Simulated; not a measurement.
The system is Te2W.

```xyz
3
Lattice="0.0000 3.3914 3.3914 3.3914 0.0000 3.3914 3.3914 3.3914 0.0000" Properties=species:S:1:pos:R:3 pbc="T T T"
W     0.0000    0.0000    0.0000
Te    1.6957    1.6957    1.6957
Te    5.0871    5.0871    5.0871
```

Measurements of this composition are mostly on another form, of space group No. 31.

Base run:

* Program: an electronic-structure code
* Functional: PBE
* Potentials or basis: JTH PAW
* Cutoff: 1290 eV (not typed: the program's choice for these potentials)
* k mesh: 7 × 7 × 7
* Occupations: fermi-dirac, width 0.05 eV
* Spin: no spin polarisation

Its results: band gap on the k mesh none (metal or under the smearing width); pressure -4.1 GPa.

The run is repeated on the same cell with these changes: potentials or basis from JTH PAW to built-in PAW earlier set; cutoff from 1290 eV (not typed: the program's choice for these potentials) to 760 eV (not typed: the program's choice for these potentials); valence electrons from 26 to 60. What comes out?

Band gap on the k mesh none (metal or under the smearing width); pressure -4.8 GPa.

Cost: of two timed runs behind this (PBE single point; inputs of 3 atoms), the shorter took 9.1 s of wall time and the longer 10 s, on 2 threads of Arm Neoverse N1. The hosts were shared with other jobs. The program was a development build.
